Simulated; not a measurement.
An input:

```yaml
crystal:
  lattice:
    - [2.4511697628, 0.0, 0.0]
    - [0.0, 2.4511697628, 0.0]
    - [0.0, 0.0, 2.4511697628]
  atoms:
    - { symbol: Mo, position: [0.0, 0.0, 0.0] }
hamiltonian:
  xc: lda
  pseudopotentials:
    kind: paw
    paw:
      Mo: "pseudopotentials/Mo.paw"
basis:
  ecutwfc: 420
  fft_grid_basis: typed
kpoints:
  mp_grid: { grid: [14, 14, 14], shift: [0, 0, 0] }
magnetization:
  spin_polarized: false
scf:
  occupations: { method: fermi_dirac, width: 0.1 }
  lower_state_search: "off"
output:
  stress: true
```

Terminal output

```
Warning: the record states the generating functional pbe (its physics header spells it `PBE`), which answers neither for hamiltonian.xc's functional nor for the lda family's — results may be inconsistent (PPs are generated against a specific XC)
Engine: dft, x86_64-unknown-linux-gnu
Pseudopotentials: kind: paw
Pseudopotential: Mo, paw, valence charge 14, recommended cutoff 420 eV (normal) 
Functional definition: SPW92
  exchange = slater_x
  correlation = pw_c
Crystal: 1 atoms, lattice volume = 14.727 Å³
Basis set: ecut = 420 eV, 257 PW (Γ)
Bands: 11, of which v1, the nominal top of the filled ones, is band 7 counted from 1 (6 counted from 0)
Symmetry: 48 space group operations
Space group: Pm-3m (ITA 221), of the structure as read, at distance tolerance 2.5e-5 Å
k-points: 120 of 2744
Non-local potential: Mo, projectors of the file, l = 0: 3, l = 1: 2, l = 2: 2, l = 3: 1
PAW form: soft (Blöchl's): semilocal exchange-correlation on the pseudo side does not see the compensation charge
PAW frozen core: Mo, regenerated for the run's functional, and the local potential with it (the file was generated under x = pbe(κ = 0.804, μ = 0.2195149727645171), c = pbe(β = 0.06672455060314922))
PAW one-centre angular grid: Mo, 590 points (default); XC on 64 Gauss nodes
Initial density: superposition of atomic densities (neutral atoms: chi_scale 0, normalization atom), corrected by the library's trained network
Initial wavefunctions: pseudopotential atomic-orbital guess
Functional: x = slater, c = lda
SCF iter   1: F=—  HF=-4841.513968 eV  |F-HF|=—  |Δ(HF+E_count)|=         —  Δρ=8.17e-3  dr2=3.17e-3  ethr=1.77e-3  ⟨swp⟩=5.0  Hψ=7839  notcnv=0
SCF iter   2: F=—  HF=-4841.513860 eV  |F-HF|=—  |Δ(HF+E_count)|=   1.08e-4  Δρ=4.61e-3  dr2=9.66e-4  ethr=2.27e-5  ⟨swp⟩=1.6  Hψ=2393  notcnv=0
SCF iter   3: F=—  HF=-4841.513955 eV  |F-HF|=—  |Δ(HF+E_count)|=   9.47e-5  Δρ=5.61e-4  dr2=4.01e-5  ethr=6.90e-6  ⟨swp⟩=1.0  Hψ=1320  notcnv=0
SCF iter   4: F=—  HF=-4841.513938 eV  |F-HF|=—  |Δ(HF+E_count)|=   1.68e-5  Δρ=1.65e-4  dr2=1.23e-6  ethr=2.87e-7  ⟨swp⟩=2.9  Hψ=2182  notcnv=0
SCF iter   5: F=—  HF=-4841.513938 eV  |F-HF|=—  |Δ(HF+E_count)|=   2.41e-7  Δρ=4.99e-5  dr2=2.51e-7  ethr=8.77e-9  ⟨swp⟩=2.0  Hψ=2162  notcnv=0
SCF iter   6: F=-4841.513938 eV  HF=-4841.513938 eV  |F-HF|=5.34e-9  |Δ(HF+E_count)|=   1.06e-7  Δρ=8.99e-6  dr2=6.22e-9  ethr=7.14e-10  ⟨swp⟩=4.0  Hψ=4219  notcnv=0
SCF 1 converged in 6 iterations: F = -4841.513938 eV  dr2 = 6.22e-9
SCF converged after 6 iterations
Free energy (F): -4841.513938 eV
Harris-Foulkes:  -4841.513938 eV  (|F-HF|=5.34e-9)
Internal energy: -4841.484333 eV  (E = F + TS)
E sigma→0 (E₀):  -4841.499136 eV
Entropy (-TS):   -0.029604 eV (-29.604 meV/atom)
Fermi energy:    22.206988 eV
--- Per-component energies (eV) ---
  E_band       = -38.491307
  E_kinetic    = 449.246653
  E_local      = -809.624532  (includes V_loc(G=0)·N_el)
  E_nonlocal   = 151.715366
  E_hartree    = 275.523573
  E_xc         = -184.161722
  E_vxc        = -230.961714  (∫ρ·V_xc dr)
  E_paw        = -3091.193308  (= ΣΔE_a)
  E_vpaw       = -149.911957  (= ΣTr[D̂ρ^β])
  E_aug_tail   = 0.000030  (compensation charges beyond the density's cutoff)
  E_ewald      = -1633.463209
  E_core_change = 0.472816  (= ΣΔE_core)
  E_smearing   = -0.029604  (= −TS)
  E_closure    = 0.000000  (closes the sum)
  Σ components = -4841.513938   (vs F -4841.513938, Δ=0.00e0)
--- Stress (GPa, compression-positive) ---
       34.315740       0.000000       0.000000
        0.000000      34.315740       0.000000
        0.000000       0.000000      34.315740
  P = ⅓ Tr σ = 34.3157 GPa (343.157 kbar)
```

Time and hardware: the run behind this took 0.66 s on 2 threads (processor not recorded). The program was a development build.
